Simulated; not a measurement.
Structure search for PtWS₃

All numbers below come from DFT PBE, scalar-relativistic, plane waves, PAW. All cells share a 420 eV cutoff and Γ-centred k meshes spaced at most about 0.3 Å⁻¹ (about 0.25 or finer for metals, 2π included). No spin polarisation.

The zero of energy is the elements' standard structures at the same level; no fitted shifts are applied.

All energies are static (0 K, no zero-point motion). Larger cells and other orderings weren't all tried, so the list isn't exhaustive. For metals, differences of a few meV/atom aren't resolved. Weakly bound directions are ill-defined at this level, which has no dispersion term (P-6m2), and this can change margins and order among such cells. These runs have no spin–orbit coupling, which can matter for Pt and W. The reference form of S is held partly by dispersion forces, which this level lacks.

Invented guesses were relaxed alike, and ends that match in structure were merged. ΔE counts from the first row. Coordination counts S atoms around Pt and W (those within 1.25 times the shortest such distance or 1.15 times the sum of covalent radii, 1.27 where that leaves under three; a plus sign parts nearer from farther groups; the shortest distance is added where it exceeds 1.18 times the sum of covalent radii). The ends were matched against large subsets of the Crystallography Open Database and the Materials Project, so a missing match doesn't prove that a structure is unreported.

```csv
#,reached from,type and space group,atoms,Å³/atom,coordination,ΔE (meV/atom),gap on mesh (eV),in databases
1,PrBPt3 type (P4mm),P4mm (No. 99),5,19.5,"Pt 5, W 4+4",0,0.00,no match
2,NaIO3 type (Cmmm),Cmmm (No. 65),5,18.9,"Pt 2, W 6",69,0.00,no match
3,FeBiO3 type (R-3m),R-3m (No. 166),5,19.6,"Pt 6+6 from 3.0 Å, W 6",268,0.00,no match
4,RbPdCl3 type (Pm-3m),"cubic perovskite, Pm-3m (No. 221)",5,20.0,"Pt 12 from 3.3 Å, W 6",284,0.00,no match
5,random cell,P-6m2 (No. 187),5,21.2,"Pt 6, W 3",325,0.00,no match
6,random cell,P6_3/mmc (No. 194),10,19.7,"Pt 12 from 3.4 Å, W 6",334,0.00,no match
7,Na3BrO type (Pm-3m),"cubic perovskite, Pm-3m (No. 221)",5,19.2,"Pt 6, W 12 from 3.2 Å",982,0.00,no match
```

The lowest: Space group P4mm (No. 99), tetragonal, a = 3.907 Å, c = 6.384 Å. Pt is surrounded by 5 S at 2.30–2.43 Å; W has 4 S at 2.38 Å and 4 S at 3.05 Å; around S on a site of symmetry 2mm lie 2 W at 2.38 Å, 2 Pt at 2.43 Å and 4 S at 2.76 Å; S on a site of symmetry 4mm has 1 Pt at 2.30 Å and 4 W at 3.05 Å. Its energy over the elements is +0.36 eV/atom. The separate elements lie lower, so it is unstable against them. An observed structure of this formula, if there is one, may be missing.

```cif
data_structure
_symmetry_space_group_name_H-M 'P4mm'
_symmetry_Int_Tables_number 99
_cell_length_a 3.9068
_cell_length_b 3.9068
_cell_length_c 6.3838
_cell_angle_alpha 90.000
_cell_angle_beta 90.000
_cell_angle_gamma 90.000
_cell_volume 97.44
loop_
_atom_site_label
_atom_site_type_symbol
_atom_site_symmetry_multiplicity
_atom_site_Wyckoff_symbol
_atom_site_fract_x
_atom_site_fract_y
_atom_site_fract_z
_atom_site_occupancy
Pt1 Pt 1 b 0.50000 0.50000 0.66101 1
W1 W 1 a 0.00000 0.00000 0.22207 1
S1 S 2 c 0.00000 0.50000 0.43421 1
S2 S 1 b 0.50000 0.50000 0.02110 1
```

The second: Space group Cmmm (No. 65), orthorhombic, a = 4.685 Å, b = 8.302 Å, c = 4.855 Å. Around Pt lie 2 S at 2.34 Å; W has 6 S at 2.38–2.43 Å; S on a site of symmetry mmm has 2 Pt at 2.34 Å and 2 W at 2.43 Å; S on a site of symmetry 2/m has 2 S at 2.34 Å and 2 W at 2.38 Å. Counting S atoms around Pt and W, the first has Pt 5, W 4+4 and the second has Pt 2, W 6. The second holds S–S chains (shortest 2.34 Å); in the first the shortest S–S distance is 2.76 Å. Cells relaxed within their symmetry can be saddle points. Some structure types and database cells were kept out of the candidates from the start, so a known form may be missing.
